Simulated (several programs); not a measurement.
**CsBr (rocksalt) from semi-empirical methods to plane-wave DFT**

Rocksalt CsBr, relaxed with r2SCAN in the unnamed code, was computed with several methods. It is cubic, Fm-3m (No. 225); conventional cell a = 7.314 Å, 48.91 Å³ an atom. Around Cs lie 6 Br at 3.66 Å; around Br lie 6 Cs at 3.66 Å. Note: simulated data, non-magnetic, for a generated structure that need not be the stable one.

```yaml
crystal:
  lattice:
    - [0.00000, 3.65696, 3.65696]
    - [3.65696, 0.00000, 3.65696]
    - [3.65696, 3.65696, 0.00000]
  atoms:
    - { symbol: Cs, position: [0.00000, 0.00000, 0.00000] }
    - { symbol: Br, position: [0.50000, 0.50000, 0.50000] }
```

Gaps and times are for a single point on this cell; volume and bulk modulus come from each method's own relaxation or energy curve at fixed shape. Times are rough, from shared hosts (Arm Neoverse V1; Arm Neoverse V2; NVIDIA H100 80GB HBM3), and each method has its own mesh and cell size. A dagger marks a closed or tiny gap in a crystal that DFT finds insulating: a failure of the method or a wrong SCF state. A star marks a curve whose lowest point is an end point. PM6 (MOPAC), PM7 (MOPAC), GFN1-xTB (tblite), GFN2-xTB (tblite) treat a cluster of cells at its zone centre, which samples few k points: where these miss a band edge, the gap comes out too large for that reason alone. Gaps from k meshes are read at a limited set of points (mesh, symmetry points, PBE's band edges), so each method's own least gap may be somewhat smaller. Force fields have no electrons; where one was fitted to this phase, its volume and modulus reflect the fit. xTB and the PM methods were fitted mostly to molecules, and can miss a solid's gap by electronvolts. Minimal bases can be far off for gaps. Times of the plane-wave rungs are withheld (a dash), since they come from other jobs, hosts and meshes; the meshes of hybrids and Hartree-Fock don't converge their gaps to the digits shown. GLLB-SC's gap includes the derivative discontinuity. G0W0 is at finite bands, cutoff and mesh. d marks a direct gap, i an indirect one (no mark: not told apart), a dash a value that wasn't computed or didn't pass its checks.

```csv
method,kind,gap (eV),own volume (Å³/atom),bulk modulus (GPa),atoms computed,processor time
PBEsol,semilocal,–,46.53,–,2,–
ffield.eim (LAMMPS),force field,–,–,–,2,–
"light PBE (260 eV, its own mesh)",light plane-wave,4.34 d,–,–,2,0.75 s
PBE,semilocal,4.35 d,50.46,10,2,–
PM7 (MOPAC),semi-empirical,7.41,–,–,cluster,–
LDA,semilocal,3.95 d,43.34,–,2,–
PM6 (MOPAC),semi-empirical,9.06,–,–,cluster,–
GFN1-xTB (tblite),tight binding,0.06†,–,–,cluster,–
GFN2-xTB (tblite),tight binding,6.08,46.19,8,cluster,–
r2SCAN,semilocal,4.91 d,48.91,12,2,–
PBE/SZV (CP2K),small basis,3.16 d,53.68*,–,2,–
GLLB-SC (GPAW),model potential,8.60,–,–,2,–
G0W0@PBE (260 eV screening cutoff),many-body,6.84,–,–,2,–
PBE/DZVP (CP2K),small basis,4.45 d,50.91,11,2,–
PBE/single zeta (GPAW),small basis,4.21 d,–,–,2,–
PBE+SOC,semilocal,4.19 d,–,–,2,–
G0W0@HSE06 (180 eV screening cutoff),many-body,7.31,–,–,2,–
G0W0@r2SCAN (260 eV screening cutoff),many-body,7.11,–,–,2,–
G0W0@PBE0 (180 eV screening cutoff),many-body,7.54,–,–,2,–
LC-ωPBE,hybrid,10.54 d,–,–,2,–
PBE0,hybrid,6.19 d,–,–,2,–
HSE06,hybrid,5.47 d,49.66,–,2,–
DDH-PBE0,hybrid,7.26 d,–,–,2,–
r2SCANh,hybrid,5.52 d,–,–,2,–
G0W0@LDA (140 eV screening cutoff),many-body,6.56,–,–,2,–
HSE06+SOC,hybrid,5.29 d,–,–,2,–
```

Against HSE06 (5.47 eV) and with closed or daggered gaps left aside, the nearest gap at the points sampled is that of r2SCANh (+0.06 eV) and the farthest that of LC-ωPBE (+5.07 eV). HSE06 is only a yardstick of convenience: for gaps this wide it usually falls short of measured ones, so a larger value can be the better one.

Volumes against r2SCAN's: PBEsol -4.9 %, PBE +3.2 %, LDA -11.4 %, GFN2-xTB (tblite) -5.6 %, PBE/DZVP (CP2K) +4.1 %, HSE06 +1.5 %.

Only the rows marked +SOC include spin-orbit coupling.
